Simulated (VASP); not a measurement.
Write the native input for VASP 6.6.1 that does the following.

```
Task                      : relaxation of the atoms
Functional                : PBE
Dispersion                : D3(BJ)
Potentials or basis       : VASP PAW PBE potentials, release 64 (Al, O, H)
Cutoff                    : 400 eV
k mesh                    : 1 × 1 × 1
Occupations               : gaussian, width 0.05 eV
Spin                      : no spin polarisation
Atoms held fixed (from 0) : [0, 5, 6, 32, 33, 34, 8, 13, 14, 44, 45, 46, 16, 21, 22, 56, 57, 58, 24, 29, 30, 68, 69, 70]
Further INCAR settings    : LREAL = Auto; ALGO = Normal; EDIFF = 1e-06; ISYM = 0; IBRION = 2; EDIFFG = -0.03; NSW = 120
```

The structure of Al32H2O49 lies in POSCAR:

```
Al32H2O49
1.0
    9.5180000000      0.0000000000      0.0000000000
   -4.7590000000      8.2428297932      0.0000000000
    0.0000000000      0.0000000000     23.6715122133
Al O H
32 49 2
Selective dynamics
Direct
    0.0000000000      0.0000000000      0.1970793680  F F F
    0.3333333333      0.1666666667      0.3800137447  T T T
    0.3333333333      0.1666666667      0.2678822892  T T T
    0.1666666667      0.3333333333      0.4508166659  T T T
    0.0000000000      0.0000000000      0.3593494775  T T T
    0.3333333333      0.1666666667      0.1056121796  F F F
    0.1666666667      0.3333333333      0.1764151008  F F F
    0.1666666667      0.3333333333      0.2885465564  T T T
    0.0000000000      0.5000000000      0.1970793680  F F F
    0.3333333333      0.6666666667      0.3800137447  T T T
    0.3333333333      0.6666666667      0.2678822892  T T T
    0.1666666667      0.8333333333      0.4508166659  T T T
    0.0000000000      0.5000000000      0.3593494775  T T T
    0.3333333333      0.6666666667      0.1056121796  F F F
    0.1666666667      0.8333333333      0.1764151008  F F F
    0.1666666667      0.8333333333      0.2885465564  T T T
    0.5000000000      0.0000000000      0.1970793680  F F F
    0.8333333333      0.1666666667      0.3800137447  T T T
    0.8333333333      0.1666666667      0.2678822892  T T T
    0.6666666667      0.3333333333      0.4508166659  T T T
    0.5000000000      0.0000000000      0.3593494775  T T T
    0.8333333333      0.1666666667      0.1056121796  F F F
    0.6666666667      0.3333333333      0.1764151008  F F F
    0.6666666667      0.3333333333      0.2885465564  T T T
    0.5000000000      0.5000000000      0.1970793680  F F F
    0.8333333333      0.6666666667      0.3800137447  T T T
    0.8333333333      0.6666666667      0.2678822892  T T T
    0.6666666667      0.8333333333      0.4508166659  T T T
    0.5000000000      0.5000000000      0.3593494775  T T T
    0.8333333333      0.6666666667      0.1056121796  F F F
    0.6666666667      0.8333333333      0.1764151008  F F F
    0.6666666667      0.8333333333      0.2885465564  T T T
    0.1531200000      0.0000000000      0.1410136402  F F F
    0.0000000000      0.1531200000      0.1410136402  F F F
    0.3468800000      0.3468800000      0.1410136402  F F F
    0.4864533333      0.1666666667      0.3239480170  T T T
    0.3333333333      0.3197866667      0.3239480170  T T T
    0.1802133333      0.0135466667      0.3239480170  T T T
    0.3468800000      0.0000000000      0.4154152053  T T T
    0.0000000000      0.3468800000      0.4154152053  T T T
    0.1531200000      0.1531200000      0.4154152053  T T T
    0.0135466667      0.3333333333      0.2324808286  T T T
    0.1666666667      0.1802133333      0.2324808286  T T T
    0.3197866667      0.4864533333      0.2324808286  T T T
    0.1531200000      0.5000000000      0.1410136402  F F F
    0.0000000000      0.6531200000      0.1410136402  F F F
    0.3468800000      0.8468800000      0.1410136402  F F F
    0.4864533333      0.6666666667      0.3239480170  T T T
    0.3333333333      0.8197866667      0.3239480170  T T T
    0.1802133333      0.5135466667      0.3239480170  T T T
    0.3468800000      0.5000000000      0.4154152053  T T T
    0.0000000000      0.8468800000      0.4154152053  T T T
    0.1531200000      0.6531200000      0.4154152053  T T T
    0.0135466667      0.8333333333      0.2324808286  T T T
    0.1666666667      0.6802133333      0.2324808286  T T T
    0.3197866667      0.9864533333      0.2324808286  T T T
    0.6531200000      0.0000000000      0.1410136402  F F F
    0.5000000000      0.1531200000      0.1410136402  F F F
    0.8468800000      0.3468800000      0.1410136402  F F F
    0.9864533333      0.1666666667      0.3239480170  T T T
    0.8333333333      0.3197866667      0.3239480170  T T T
    0.6802133333      0.0135466667      0.3239480170  T T T
    0.8468800000      0.0000000000      0.4154152053  T T T
    0.5000000000      0.3468800000      0.4154152053  T T T
    0.6531200000      0.1531200000      0.4154152053  T T T
    0.5135466667      0.3333333333      0.2324808286  T T T
    0.6666666667      0.1802133333      0.2324808286  T T T
    0.8197866667      0.4864533333      0.2324808286  T T T
    0.6531200000      0.5000000000      0.1410136402  F F F
    0.5000000000      0.6531200000      0.1410136402  F F F
    0.8468800000      0.8468800000      0.1410136402  F F F
    0.9864533333      0.6666666667      0.3239480170  T T T
    0.8333333333      0.8197866667      0.3239480170  T T T
    0.6802133333      0.5135466667      0.3239480170  T T T
    0.8468800000      0.5000000000      0.4154152053  T T T
    0.5000000000      0.8468800000      0.4154152053  T T T
    0.6531200000      0.6531200000      0.4154152053  T T T
    0.5135466667      0.8333333333      0.2324808286  T T T
    0.6666666667      0.6802133333      0.2324808286  T T T
    0.8197866667      0.9864533333      0.2324808286  T T T
    0.6666666667      0.8333333333      0.5242847226  T T T
    0.7490721606      0.8099402819      0.5362848232  T T T
    0.6531200000      0.6531200000      0.4563927310  T T T
```

The cell was built by a generator and needn't be a form met in nature.

One way to write it, as run:

INCAR

```
SYSTEM = Al32H2O49
  ALGO = Normal
  EDIFF = 1E-6
  EDIFFG = -0.03
  ENCUT = 400
  GGA = PE
  IBRION = 2
  ISIF = 2
  ISMEAR = 0
  ISYM = 0
  IVDW = 12
  LASPH = .TRUE.
  LCHARG = .FALSE.
  LREAL = Auto
  LWAVE = .FALSE.
  NELM = 100
  NSW = 120
  PREC = Accurate
  SIGMA = 0.05
```

KPOINTS

```
k-points
0
G
  1 1 1
  0 0 0
```

Potentials or basis: VASP PAW PBE potentials, release 64 (Al, O, H).

Run with:

```sh
$ cat potpaw_PBE.64/Al/POTCAR potpaw_PBE.64/O/POTCAR potpaw_PBE.64/H/POTCAR > POTCAR
$ mpirun -np 8 vasp_gam > vasp.out
```

It gave:

```
Energy gained by relaxing  : 110.9 meV/atom
Ionic steps                : 68
Band gap on the k mesh     : 0.49 eV, direct
Dispersion energy per atom : -0.175 eV
```

It took 60 min on 8 MPI ranks on Intel(R) Xeon(R) 6975P-C (Granite Rapids), on a shared host, peak memory 0.5 GiB a rank.
